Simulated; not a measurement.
GdSe in the antiNiAs structure

Method: PBE+U (U_eff = 6 eV on Gd 4f), scalar-relativistic; collinear spin; PAW, 420 eV, Γ-centred 8×8×4 mesh, 0.05 eV Gaussian smearing; PAW files: the program's generated set soft_2.

```yaml
crystal:
  lattice:
    - [3.98844, 0.00000, 0.00000]
    - [-1.99422, 3.45409, 0.00000]
    - [0.00000, 0.00000, 7.32851]
  atoms:
    - { symbol: Gd, position: [0.33333, 0.66667, 0.25000] }
    - { symbol: Gd, position: [0.66667, 0.33333, 0.75000] }
    - { symbol: Se, position: [0.00000, 0.00000, 0.00000] }
    - { symbol: Se, position: [0.00000, 0.00000, 0.50000] }
```

The start was a prototype's sites filled with these elements. The Crystallography Open Database lists the compound in space group Fm-3m (rock salt), so this is a trial structure.

Magnetic state: antiferromagnetic, site spin moments Gd -7.24, 7.24 μB.

The pressure at this geometry is -0.1 GPa.

Which orbitals carry the states at the Fermi level, and how many states are there?

Within 0.1 eV of it: Gd 5d 86 % (shares among the projected shells). The density of states at the Fermi level is about 0.51 states/eV per cell, averaged over 0.3 eV.

Density of states (tetrahedra, averaged over 0.5 eV; states/eV per cell of 4 atoms; energy in eV from the Fermi level; projections on Löwdin-orthogonalised atomic orbitals, summed over sites):

```tsv
E	total	Se 4p	Gd 5d up	Gd 5d down	Gd 4f up	Gd 4f down
-5.60	3.3	2.2	0.3	0.3	0.0	0.0
-5.10	4.4	3.2	0.4	0.4	0.0	0.0
-4.60	3.7	2.7	0.4	0.4	0.0	0.0
-4.10	4.7	3.5	0.5	0.5	0.0	0.0
-3.60	5.2	4.1	0.5	0.5	0.0	0.0
-3.10	1.2	1.0	0.1	0.1	0.0	0.0
-2.60	0.0	0.0	0.0	0.0	0.0	0.0
-2.10	0.0	0.0	0.0	0.0	0.0	0.0
-1.60	0.2	0.0	0.1	0.1	0.0	0.0
-1.10	1.8	0.1	0.7	0.7	0.0	0.0
-0.60	1.7	0.1	0.7	0.7	0.0	0.0
-0.10	0.5	0.0	0.2	0.2	0.0	0.0
0.40	2.1	0.1	0.8	0.8	0.0	0.0
0.90	2.8	0.2	1.0	1.0	0.1	0.1
1.40	4.4	0.3	1.5	1.5	0.3	0.3
1.90	14.1	0.3	1.8	1.8	4.6	4.6
2.40	23.2	0.4	2.4	2.4	8.4	8.4
2.90	5.5	0.5	1.7	1.7	0.3	0.3
3.40	4.4	0.6	1.4	1.4	0.1	0.1
3.90	4.4	0.6	1.4	1.4	0.1	0.1
4.40	3.9	0.6	1.1	1.1	0.0	0.0
4.90	2.3	0.4	0.5	0.5	0.0	0.0
```

No spin–orbit coupling, a notable omission for heavy elements. The run wasn't fully tested for a lower electronic state. Site moments are of spin, integrated over atomic spheres.

The run behind this (4 atoms in its input, 2 SCF iterations) took 2 min of wall time on 2 threads of Arm Neoverse V2, with a peak memory of 1.3 GiB. Launch command: `dft run input.yaml --threads 2 --pin off --max-ram 2662MiB --backend cpu --events-out ev --progress --plain --runs-dir out`. The host was shared, and the program was a development build.
